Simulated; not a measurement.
Theory: DFT PBE, scalar-relativistic, plane waves, PAW, and for the lanthanide a 4f-in-core norm-conserving potential. All cells share a 690 eV cutoff and Γ-centred k meshes spaced at most about 0.3 Å⁻¹ (about 0.25 or finer for metals, 2π included). No spin polarisation.

Temperature and zero-point effects are left out.

Question: Which of these relaxed structures of Ho2Sb2N is the lowest in energy?
A. Space group P-3m1 (No. 164), trigonal, a = 3.455 Å, c = 11.654 Å. Around Ho lie 3 N at 2.40 Å and 3 Sb at 3.24 Å; around Sb lie 3 Ho at 3.24 Å and 6 Sb at 3.46 Å; N is surrounded by 6 Ho at 2.40 Å.
B. Space group Amm2 (No. 38), orthorhombic, a = 3.248 Å, b = 9.930 Å, c = 9.629 Å. Around Ho lie 2 N at 2.26 Å, 3 Ho at 3.09–3.25 Å and 4 Sb at 3.21–3.25 Å; Sb is surrounded by 1 Sb at 3.01 Å, 4 Ho at 3.21–3.25 Å, 2 Sb at 3.25 Å, 1 N at 3.46 Å and 1 N at 3.86 Å; N is surrounded by 4 Ho at 2.26 Å, 2 N at 3.25 Å, 2 Sb at 3.46 Å and 2 Sb at 3.86 Å.

Answer: A. The other, B, lies 160 meV/atom higher. Counting N or Sb atoms around Ho (for each partner element, those within 1.25 times its shortest distance or 1.15 times the sum of covalent radii, where it is the nearest in units of that sum or under 1.3): A has Ho 6; B has Ho 6. B holds Sb–Sb pairs (shortest 3.01 Å); in A the shortest Sb–Sb distance is 3.46 Å. Both come from invented guesses.

These runs have no spin–orbit coupling, which can matter for Sb. Cells relaxed within their symmetry can be saddle points. Some types were kept out of the candidates beforehand, so the set may lack a known form.

The lanthanide is trivalent by construction, without f bands, f moments or other valences.
